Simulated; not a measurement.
## TiZn: settings compared

Input:

```yaml
crystal:
  lattice:
    - [3.079373, 0.0, 0.0]
    - [0.0, 3.079373, 0.0]
    - [0.0, 0.0, 3.079373]
  atoms:
    - { symbol: Zn, position: [0.5, 0.5, 0.5] }
    - { symbol: Ti, position: [0.0, 0.0, 0.0] }
  symmetry: { tolerance: 0.0003 }
kpoints:
  mp_grid: { grid: [6, 6, 6], shift: [0, 0, 0] }
magnetization:
  spin_polarized: false
scf:
  occupations: { method: gaussian, width: 0.0318 }
hamiltonian:
  pseudopotentials: { kind: paw }
  xc: r2scan
basis:
  ecutwfc: 500
output:
  forces: true
  stress: true
  eigenvalues: true
  write_density: true
  write_potential: true
  elf: true
  volumetric_format: npy
```

Launch command:

```bash
dft run input.yaml --threads 1 --pin off --max-ram 2560MiB --backend cpu --events-out ev --progress --plain --runs-dir out
```

Origin of the cell: a known structure type with other elements, at an estimated volume, so it need not be a known compound.

Output of this run (shortened):

```
Pseudopotentials: kind: paw
Pseudopotential: Zn, paw, valence charge 12, recommended cutoff 500 eV (meta_gga), Zn.paw
Pseudopotential: Ti, paw, valence charge 12, recommended cutoff 500 eV (meta_gga), Ti.paw
Functional definition: r2SCAN
  exchange = r2scan_x(k0 = k0, k1 = k1, a1 = a1)
  correlation = r2scan_c
Crystal: 2 atoms, lattice volume = 29.200 Å³
Basis set: ecut = 500 eV, 739 PW (Γ), exchange–correlation on 96×96×96 points (64 copies of the dense FFT grid, shifted against one another)
Bands: 16, of which v1, the nominal top of the filled ones, is band 12 counted from 1 (11 counted from 0)
Symmetry: 48 space group operations
Space group: Pm-3m (ITA 221), of the structure as read, at distance tolerance 9.2e-4 Å
[… 7 lines left out …]
Initial density: superposition of atomic densities (neutral atoms: chi_scale 0, normalization atom), corrected by the library's trained network
Functional: x = r2scan, c = r2scan; τ floored in thin density (d = 2e-4 eV/Å³)
SCF iter   1: F=—  HF=-5830.504057 eV  Δρ=2.64e-2  dr2=1.88e-1  dr2_τ=1.16e-2
SCF iter   2: F=—  HF=-5830.541648 eV  Δρ=2.34e-2  dr2=1.73e-1  dr2_τ=7.68e-3
SCF iter   3: F=—  HF=-5830.491948 eV  Δρ=4.13e-3  dr2=1.69e-3  dr2_τ=1.27e-4
SCF iter   4: F=—  HF=-5830.493519 eV  Δρ=3.07e-3  dr2=1.56e-3  dr2_τ=4.06e-5
SCF iter   5: F=—  HF=-5830.492976 eV  Δρ=8.06e-4  dr2=1.40e-4  dr2_τ=1.68e-6
SCF iter   6: F=—  HF=-5830.492960 eV  Δρ=1.57e-4  dr2=5.11e-6  dr2_τ=5.59e-8
SCF iter   7: F=—  HF=-5830.492967 eV  Δρ=1.39e-5  dr2=1.89e-8  dr2_τ=4.10e-9
SCF iter   8: F=-5830.492967 eV  HF=-5830.492967 eV  Δρ=2.34e-6  dr2=6.03e-10  dr2_τ=8.07e-11
SCF 1 converged in 8 iterations: F = -5830.492967 eV  dr2 = 6.03e-10
SCF converged after 8 iterations
Free energy (F): -5830.492967 eV
Harris-Foulkes:  -5830.492967 eV  (|F-HF|=6.44e-10)
Internal energy: -5830.492173 eV  (E = F + TS)
E sigma→0 (E₀):  -5830.492570 eV
Entropy (-TS):   -0.000794 eV (-0.397 meV/atom)
Fermi energy:    13.632735 eV
--- Per-component energies (eV) ---
  E_band       = -87.307312
  E_kinetic    = 405.173454
  E_local      = -2212.251972  (includes V_loc(G=0)·N_el)
  E_nonlocal   = 617.355356
  E_hartree    = 928.719818
  E_xc         = -219.739770
  E_vxc        = -190.890385  (∫ρ·V_xc dr)
  E_paw        = -2898.772397  (= ΣΔE_a)
  E_vpaw       = -576.753859  (= ΣTr[D̂ρ^β])
  E_aug_tail   = 0.000058  (compensation charges beyond the density's cutoff)
  E_vtau       = 12.620835  (kinetic-family band-sum trace: ∫τ·v_τ [+ j·A + Jᵃ·Aᵃ] dr)
  E_ewald      = -2450.540644
  E_core_change = -0.436076  (= ΣΔE_core)
  E_smearing   = -0.000794  (= −TS)
  Σ components = -5830.492967   (vs F -5830.492967, Δ=0.00e0)
--- Forces (eV/Å), atoms counted from 1 ---
  atom   1  Zn     0.000000     0.000000    -0.000000
  atom   2  Ti    -0.000000     0.000000     0.000000
  max |Σ_I F_I| component: 0.0 eV/Å
--- Stress (GPa, compression-positive) ---
        5.635738      -0.000000      -0.000000
        0.000000       5.635738       0.000000
       -0.000000       0.000000       5.635738
  P = ⅓ Tr σ = 5.6357 GPa (56.357 kbar)
```

The same input was run again with these changes:

1. `crystal.symmetry` { tolerance: 0.0003 } → { detect: false }; `scf.initial_density.chi_scale` default → 0.0
2. `scf.algorithm` default → direct_min; `hamiltonian.pseudopotentials` { kind: paw } → { kind: paw, source: jth }
3. `kpoints.mp_grid.grid` [6, 6, 6] → [8, 8, 8]
4. `basis.ecutwfc` 500 → "400 K"; `scf.max_iter` default → 75

```json
{"run": "base", "end": "converged", "SCF iterations": "8", "P (GPa)": "5.64", "max force component (eV/Å)": "0.000", "moment (μB)": "–", "ΔE(σ→0) (meV/atom)": "0"}
{"run": "1", "end": "converged", "SCF iterations": "9", "P (GPa)": "5.64", "max force component (eV/Å)": "0.000", "moment (μB)": "–", "ΔE(σ→0) (meV/atom)": "0.00"}
{"run": "2", "end": "converged", "SCF iterations": "8", "P (GPa)": "6.06", "max force component (eV/Å)": "0.000", "moment (μB)": "–", "ΔE(σ→0) (meV/atom)": "–"}
{"run": "3", "end": "converged", "SCF iterations": "7", "P (GPa)": "5.51", "max force component (eV/Å)": "0.000", "moment (μB)": "–", "ΔE(σ→0) (meV/atom)": "-1.55"}
{"run": "4", "end": "input refused", "SCF iterations": "0", "P (GPa)": "–", "max force component (eV/Å)": "–", "moment (μB)": "–", "ΔE(σ→0) (meV/atom)": "–"}
```

Energies are compared only where functional, datasets, charge and starting cell are the same.

Caveats of the base run: no moments, though an odd count or open d shells may carry them; the k mesh is coarse if the cell is a metal.

Run 2: the cutoff lies below the datasets' advice.

Time of the base run: 2.4 s on 1 thread of Arm Neoverse V2, with other jobs on the host, peak memory 0.35 GiB, from the program's own first density.
